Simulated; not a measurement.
Space group P-3m1 (No. 164). a = 3.862 Å, b = 3.862 Å, c = 17.153 Å, α = 90.00°, β = 90.00°, γ = 120.00°
| atom | site | symmetry | x | y | z |
| --- | --- | --- | --- | --- | --- |
| Sb | 1b | -3m. | 0.0000 | 0.0000 | 0.5000 |
| Sb | 2d | 3m. | 0.3333 | 0.6667 | 0.1078 |
| S | 2d | 3m. | 0.6667 | 0.3333 | 0.5872 |
| S | 2d | 3m. | 0.6667 | 0.3333 | 0.1930 |
| S | 1a | -3m. | 0.0000 | 0.0000 | 0.0000 |

Equation of state of this Sb3S5 structure (not necessarily the ground state), with shape and atoms relaxed at each volume where symmetry leaves them free. It has no gap at any of these volumes. Theory: DFT PBE, scalar-relativistic, plane waves, PAW.

Plane waves to 420 eV, a k mesh through Γ of 12×12×2 on the computed 8-atom cell and Gaussian smearing (0.10 eV); no spin polarisation.

```tsv
V (Å³/atom)	E − E(largest V) (meV/atom)	P (GPa)
24.375	10.26	1.59
25.205	4.03	0.84
26.036	0.87	0.40
26.867	-0.49	0.15
27.698	-0.87	0.00
28.529	-0.77	-0.04
29.360	-0.47	-0.06
30.468	0.00	-0.07
```

Fit a third-order Birch–Murnaghan equation, E = E0 + (9V0B0/16)·[(x − 1)³B0' + (x − 1)²(6 − 4x)] with x = (V0/V)^(2/3), to E(V).

V0 = 27.69 Å³/atom, B0 = 4 GPa, B0' = 25.9. B0' is unusual or poorly fixed by this range.

Spin-orbit coupling is left out, which matters for the bands of heavy elements. The cell holds layers, chains or molecules and no dispersion correction was added, so their binding is poorly described.

The slope of the tabulated pressures gives B = 3 GPa at V0, so the fit is only rough here.

The cell was found from a proposed guess, not taken from experiment.

Of two of the runs behind this (PBE cell relaxation; inputs of 8 atoms), the shorter took 40 s of wall time and the longer 1.7 min, on one thread of Intel Xeon at 2.5 GHz (Skylake/Cascade Lake). Launch command: `dft run input.yaml --threads 1 --pin off --max-ram 2560MiB --backend cpu --events-out ev --progress --plain --runs-dir out`. The hosts were shared, so the times are rough. The program was a development build.
